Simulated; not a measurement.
## VO2 (CdI2-type structure)

Computed with an electronic-structure code (plane waves, PAW, 420 eV cutoff): PBE with spin–orbit coupling, two-component spinors, Γ-centred 14×14×6 mesh, 0.05 eV Gaussian smearing. The datasets are the program's generated set soft_2.

```
V O
1.0
     2.88425    0.00000    0.00000
    -1.44212    2.49783    0.00000
     0.00000    0.00000    5.48948
V O
1 2
Direct
  0.00000 0.00000 0.00000
  0.33333 0.66667 0.18142
  0.66667 0.33333 0.81858
```

The start was a prototype's sites filled with these elements. The Crystallography Open Database lists the compound in space groups P21/c, Pnma, P42/mnm, so this is a trial structure.

Starting moments: V 1.0 μB on each such atom, all parallel. Spin axis [100] (Cartesian).

The run ends ferromagnetic, with site spin moments V 0.88; O 0.14 μB.

The pressure at this geometry is 0.0 GPa.

Q: Which orbitals carry the states at the Fermi level, and how many states are there?

A: Within 0.1 eV of it: V 3d 79 %, O 2p 19 % (shares among the projected shells; no valence p shell of V is among them). The Fermi level sits on a steep edge: the density of states is 2.6, 1.9 and 0.4 states/eV per cell at −0.1, 0 and +0.1 eV.

Density of states (tetrahedra, averaged over 0.4 eV; states/eV per cell of 3 atoms; energy in eV from the Fermi level; projections on Löwdin-orthogonalised atomic orbitals, summed over sites):

```
    E  total  O 2p  V 3d  O 2s  V 4s
-7.25   0.01  0.01  0.00  0.00  0.00
-6.85   0.74  0.49  0.21  0.01  0.03
-6.45   1.70  1.14  0.47  0.02  0.04
-6.05   3.33  2.24  0.97  0.04  0.03
-5.65   3.82  2.63  1.05  0.06  0.04
-5.25   2.53  1.80  0.62  0.05  0.03
-4.85   2.50  1.94  0.45  0.04  0.04
-4.45   2.31  1.74  0.48  0.04  0.03
-4.05   3.79  2.94  0.67  0.10  0.02
-3.65   2.16  1.79  0.29  0.03  0.01
-3.25   1.87  1.62  0.20  0.01  0.00
-2.85   2.42  2.23  0.13  0.02  0.00
-2.45   2.26  2.17  0.05  0.01  0.00
-2.05   0.57  0.56  0.00  0.00  0.00
-1.65   0.00  0.00  0.00  0.00  0.00
-1.25   0.00  0.00  0.00  0.00  0.00
-0.85   0.00  0.00  0.00  0.00  0.00
-0.45   0.78  0.11  0.66  0.01  0.00
-0.05   2.16  0.39  1.71  0.02  0.02
 0.35   2.10  0.28  1.80  0.00  0.00
 0.75   3.89  0.82  2.99  0.02  0.03
 1.15   2.65  0.41  2.21  0.00  0.01
 1.55   2.13  0.31  1.80  0.00  0.01
 1.95   1.12  0.22  0.89  0.00  0.00
 2.35   0.17  0.04  0.12  0.00  0.00
 2.75   0.08  0.02  0.05  0.01  0.00
 3.15   1.97  0.54  1.25  0.12  0.00
 3.55   4.18  1.30  2.62  0.17  0.01
```

Site moments are of spin, integrated over Gaussian weights of 0.5 Å, which gives about a tenth less on f atoms than spheres do. The structure is built of weakly bound layers, and this functional has no dispersion term, so their spacing and all that hangs on it (volume, the soft elastic constants, low modes, dielectric constants) are poorly given. Compounds of this kind are often insulators, Mott or charge-transfer ones with an open 3d shell, so the metal found may come from the functional, which lacks a U or exact exchange, or from the structure. The moments were started parallel, and the real magnetic order may be another.

Timing: of two timed runs behind this (inputs of 3 atoms), the shorter needed 27 s of wall time and the longer 1.7 min, on 2 threads of Arm Neoverse V2. For example: PBE single point with spin-orbit coupling, 1.7 min. Launch command: `dft run input.yaml --threads 2 --pin off --max-ram 2662MiB --backend cpu --events-out ev --progress --plain --runs-dir out`. The hosts were shared with other jobs. The program was a development build.
